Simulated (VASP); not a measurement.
**YbSi: single point with PBEsol**

Crystal: YbSi.

```xyz
2
Lattice="3.6098 0.0000 0.0000 0.0000 3.6098 0.0000 0.0000 0.0000 3.6098" Properties=species:S:1:pos:R:3 pbc="T T T"
Yb    0.0000    0.0000    0.0000
Si    1.8049    1.8049    1.8049
```

The cell comes from a database or a generator and needn't be the stable form of this composition.

```json
{
 "Program": "VASP 6.6.1",
 "Task": "single point",
 "Functional": "PBEsol",
 "Potentials or basis": "VASP PAW PBE potentials, release 64 (Yb, Si)",
 "Cutoff": "520 eV",
 "k mesh": "8 × 8 × 8",
 "Occupations": "gaussian, width 0.05 eV",
 "Spin": "no spin polarisation",
 "Dipole correction": "no",
 "Further INCAR settings": "ALGO = Normal; EDIFF = 1e-07; NBANDS = 21"
}
```

* Pressure: -7.5 GPa
* Band gap on the k mesh: none (metal or under the smearing width)

Levels at points of the mesh, in eV from the Fermi level:
```
           k point  band 10  band 11  band 12  band 13  band 14  band 15  band 16  band 17  band 18  band 19
(0.00, 0.00, 0.00)    -0.46    -0.46    -0.46     0.32     0.32     1.76     1.76     1.76     4.59     5.42
(0.50, 0.00, 0.00)    -0.45    -0.45    -0.37    -0.37     0.62     0.62     1.64     5.57     6.10     6.72
(0.50, 0.50, 0.00)    -0.45    -0.39    -0.37    -0.36    -0.36    -0.36     3.12     3.23     3.23     4.72
(0.50, 0.50, 0.50)    -0.44    -0.44    -0.40    -0.40    -0.40    -0.36     3.72     3.72     3.72     7.77
```

It took 110 s on 1 thread of Intel(R) Xeon(R) Platinum 8488C (Sapphire Rapids), with other jobs on the host, peak memory 0.19 GiB.

Caveat: the PAW data sets were made with another functional, which shifts forces and pressure a little; without U or exact exchange the f levels are misplaced, which can close gaps and shift moments and volumes. The run has no spin-orbit coupling, so splittings on Yb are missing.
